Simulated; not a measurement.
This is a relaxation of cell and atoms with a PAW code on Zn2SeS as one 4-atom ordering (P3m1) on the wurtzite lattice; the level of theory is PBE. The starting cell was estimated from covalent radii.

Input file:
```yaml
crystal:
  lattice:
    - [3.6948919777, 0.0, 0.0]
    - [-1.8474459888, 3.1998703169, 0.0]
    - [0.0, 0.0, 6.0337585995]
  atoms:
    - { symbol: S, position: [0.6666666667, 0.3333333333, 0.0] }
    - { symbol: Se, position: [0.3333333333, 0.6666666667, 0.5] }
    - { symbol: Zn, position: [0.6666666667, 0.3333333333, 0.625] }
    - { symbol: Zn, position: [0.3333333333, 0.6666666667, 0.125] }
kpoints:
  mp_grid: { grid: [12, 12, 4] }
hamiltonian:
  xc: pbe
scf:
  occupations: { method: fermi_dirac, width: 0.02 }
relax:
  f_tol: 0.005
  cell: {}
```

Run as `dft run input.yaml --threads 2 --pin off --max-ram 2211MiB --backend cpu --events-out ev --progress --plain --runs-dir out`.

Q: What wall time did it need on 2 threads of Intel(R) Xeon(R) Processor @ 2.50GHz (Skylake/Cascade Lake) (shared host), and what peak of host memory did it reach?

A: About 2.3 min, with a peak of 0.48 GiB.

Q: What will the output look like, and what does it show?

A: Abridged output:
```
Functional definition: PBE
Crystal: 4 atoms, lattice volume = 71.338 Å³
Basis set: ecut = 420 eV, 1389 PW (Γ)
Bands: 28, of which v1, the nominal top of the filled ones, is band 23 counted from 1 (22 counted from 0)
Symmetry: 6 space group operations
Space group: P3m1 (ITA 156)
k-points: 69 of 576 (time reversal used)
SCF iter   1: HF=-13011.300578 eV  Δρ=8.17e-4  dr2=4.60e-4
SCF iter   2: HF=-13011.300153 eV  Δρ=4.53e-4  dr2=1.59e-4
SCF iter   3: HF=-13011.300220 eV  Δρ=2.44e-4  dr2=4.20e-5
SCF iter   4: HF=-13011.300287 eV  Δρ=1.02e-4  dr2=6.46e-6
SCF iter   5: HF=-13011.300288 eV  Δρ=5.13e-5  dr2=2.11e-6
SCF iter   6: HF=-13011.300289 eV  Δρ=2.48e-5  dr2=6.04e-7
SCF iter   7: HF=-13011.300289 eV  Δρ=6.84e-6  dr2=6.54e-8
SCF 1 converged in 7 iterations: F = -13011.300289 eV  dr2 = 6.54e-8
relax step 1: F+E_penalty+E_count = -13011.30028930 eV  max|allowed force component| = 1.013e0 eV/Å  Δτ_max = 0.0000 Å  P = +20.381 GPa  Ω = 71.338 Å³
SCF 2 converged in 8 iterations: F = -13012.072427 eV  dr2 = 3.14e-7
relax step 2: F+E_penalty+E_count = -13012.07242748 eV  max|allowed force component| = 3.071e-1 eV/Å  Δτ_max = 0.0501 Å  P = +6.173 GPa  Ω = 80.512 Å³
SCF 3 converged in 8 iterations: F = -13012.188170 eV  dr2 = 6.03e-8
relax step 3: F+E_penalty+E_count = -13012.18817049 eV  max|allowed force component| = 7.081e-2 eV/Å  Δτ_max = 0.0205 Å  P = +1.558 GPa  Ω = 85.271 Å³
SCF 4 converged in 6 iterations: F = -13012.197406 eV  dr2 = 1.25e-7
relax step 4: F+E_penalty+E_count = -13012.19740587 eV  max|allowed force component| = 1.801e-2 eV/Å  Δτ_max = 0.0058 Å  P = +0.201 GPa  Ω = 87.021 Å³
SCF 5 converged in 5 iterations: F = -13012.197480 eV  dr2 = 3.73e-8
relax step 5: F+E_penalty+E_count = -13012.19747977 eV  max|allowed force component| = 7.231e-3 eV/Å  Δτ_max = 0.0015 Å  P = +0.009 GPa  Ω = 87.287 Å³
SCF 6 converged in 5 iterations: F = -13012.197477 eV  dr2 = 5.27e-10
relax step 6: F+E_penalty+E_count = -13012.19747741 eV  max|allowed force component| = 3.319e-3 eV/Å  Δτ_max = 0.0003 Å  P = -0.003 GPa  Ω = 87.304 Å³
SCF 7 converged in 9 iterations: F = -13012.206620 eV  dr2 = 3.27e-11
relax step 7: F+E_penalty+E_count = -13012.20661984 eV  max|allowed force component| = 3.325e-3 eV/Å  Δτ_max = 0.0000 Å  P = +0.046 GPa  Ω = 87.304 Å³  (SCF on a basis re-selected at this cell)
SCF 8 converged in 5 iterations: F = -13012.206610 eV  dr2 = 1.57e-9
relax step 8: F+E_penalty+E_count = -13012.20661029 eV  max|allowed force component| = 6.184e-4 eV/Å  Δτ_max = 0.0003 Å  P = +0.004 GPa  Ω = 87.362 Å³
SCF 9 converged in 6 iterations: F = -13012.206636 eV  dr2 = 1.86e-11
relax step 9: F+E_penalty+E_count = -13012.20663621 eV  max|allowed force component| = 6.191e-4 eV/Å  Δτ_max = 0.0000 Å  P = +0.004 GPa  Ω = 87.362 Å³  (SCF on a basis re-selected at this cell)
Free energy (F): -13012.206636 eV
Fermi energy:    6.832899 eV
--- Stress (GPa, compression-positive) ---
        0.005658       0.000000       0.000000
        0.000000       0.005658       0.000000
        0.000000       0.000000       0.001189
  P = ⅓ Tr σ = 0.0042 GPa (0.042 kbar)
--- Relaxed structure (7 steps of the walk, 7 accepted, 2 SCFs on fresh bases) ---
  F+E_penalty+E_count = -13012.20663621 eV   max|allowed force component| = 6.191e-4 eV/Å
  cell:  # Å, volume = 87.3621 Å³
    - [3.945458, 0.000000, 0.000000]
    - [-1.972729, 3.416867, 0.000000]
    - [0.000000, 0.000000, 6.480341]
  atoms:
    - { symbol: S, position: [0.666667, 0.333333, 0.000958] }
    - { symbol: Se, position: [0.333333, 0.666667, 0.497953] }
    - { symbol: Zn, position: [0.666667, 0.333333, 0.636929] }
    - { symbol: Zn, position: [0.333333, 0.666667, 0.114160] }
```
Iteration counts and the last digits belong to this one run.

The walk took 7 steps, besides SCFs solved again on a fresh basis, and changed the volume by +22.5 %. The last SCF, on a fresh basis, lies 227 meV an atom below the first. At the end: it is trigonal, P3m1 (No. 156); a = 3.945 Å, c = 6.480 Å in the conventional setting, 21.84 Å³ an atom. S has 4 Zn at 2.36–2.39 Å; Se has 4 Zn at 2.45–2.49 Å; Zn has 1 S at 2.36 Å and 3 Se at 2.45 Å; Zn has 3 S at 2.39 Å and 1 Se at 2.49 Å.

The structure was generated, not taken from experiment, and needn't be the ground state; spin polarisation is off.
